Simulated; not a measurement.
This guess for TaH2Br3 is about to be relaxed.

```yaml
crystal:
  lattice:
    - [5.98576, 0.00000, 0.00000]
    - [-2.99288, 5.18382, 0.00000]
    - [0.00000, 0.00000, 4.42097]
  atoms:
    - { symbol: Ta, position: [0.00000, 0.00000, 0.19263] }
    - { symbol: H, position: [0.66667, 0.33333, 0.49615] }
    - { symbol: H, position: [0.33333, 0.66667, 0.49615] }
    - { symbol: Br, position: [0.00000, 0.50000, 0.99502] }
    - { symbol: Br, position: [0.50000, 0.00000, 0.99502] }
    - { symbol: Br, position: [0.50000, 0.50000, 0.99502] }
```

Method: DFT PBE, scalar-relativistic, plane waves, PAW. Cutoff 420 eV, Gaussian smearing, Γ-centred meshes. Cell and atoms relax first on a coarse mesh and then on a finer one. In between, the cell is made exact in the group found at 0.06 Å. In metals the finer mesh still leaves noise of several meV/atom or more. The steps can't lower the symmetry of their start. Collinear spin is switched on along the way, since trial moments persisted in a coarse test.

A guess keeps its type if space group and coordination stay and the shape of the cell changes little (axis ratios within about 15 %, angles within 6°); the volume may change.

Task: Does it keep its structure type, or change into something else?

Result: It doesn't keep its type. The symmetry goes from P6mm (No. 183) to P6/mmm (No. 191). The volume per atom shrinks by 11.0 %, from 22.9 to 20.4 Å³. The shortest distance goes from 2.80 Å (H–Br) to 1.85 Å (H–Br). Counting neighbours within 15 % of an atom's shortest distance, the start has Br 10, H 6, Ta 6 and the end Br 2, H 3, Ta 8. In detail, at the end around Ta lie 6 Br at 3.21 Å, 2 Ta at 3.43 Å and 6 H at 3.70 Å; around H lie 3 Br at 1.85 Å, 2 H at 3.43 Å, 3 H at 3.70 Å and 3 Ta at 3.70 Å; around Br lie 2 H at 1.85 Å, 4 Br at 3.21 Å and 2 Ta at 3.21 Å.

```cif
data_structure
_symmetry_space_group_name_H-M 'P6/mmm'
_symmetry_Int_Tables_number 191
_cell_length_a 6.4114
_cell_length_b 6.4114
_cell_length_c 3.4311
_cell_angle_alpha 90.000
_cell_angle_beta 90.000
_cell_angle_gamma 120.000
_cell_volume 122.14
loop_
_atom_site_label
_atom_site_type_symbol
_atom_site_symmetry_multiplicity
_atom_site_Wyckoff_symbol
_atom_site_fract_x
_atom_site_fract_y
_atom_site_fract_z
_atom_site_occupancy
Ta1 Ta 1 a 0.00000 0.00000 0.00000 1
H1 H 2 c 0.66667 0.33333 0.00000 1
Br1 Br 3 f 0.00000 0.50000 0.00000 1
```

The last run used collinear spin, a 6×6×12 mesh (in the run's order of axes) for its 6-atom cell and Gaussian smearing of 0.10 eV. These runs have no spin–orbit coupling, which can matter for Ta. The magnetic state reached may not be the lowest. A structure relaxed within its symmetry needn't be a true minimum. Another cell of TaH2Br3 relaxed alike but without spin, in P3m1, lies 0.99 eV/atom lower, so this cell isn't the stable form at this level.

Wall time of the runs with 6 atoms in the input, where recorded: PBE single point, 14 s; PBE cell relaxation (4 runs), 10 s to 2.6 min each. They ran on one thread of Arm Neoverse V2. Launch command: `dft run input.yaml --threads 1 --pin off --max-ram 2560MiB --backend cpu --events-out ev --progress --plain --runs-dir out`. The times give a sense of scale, and aren't a controlled comparison. The hosts were shared with other jobs. The program was a development build.
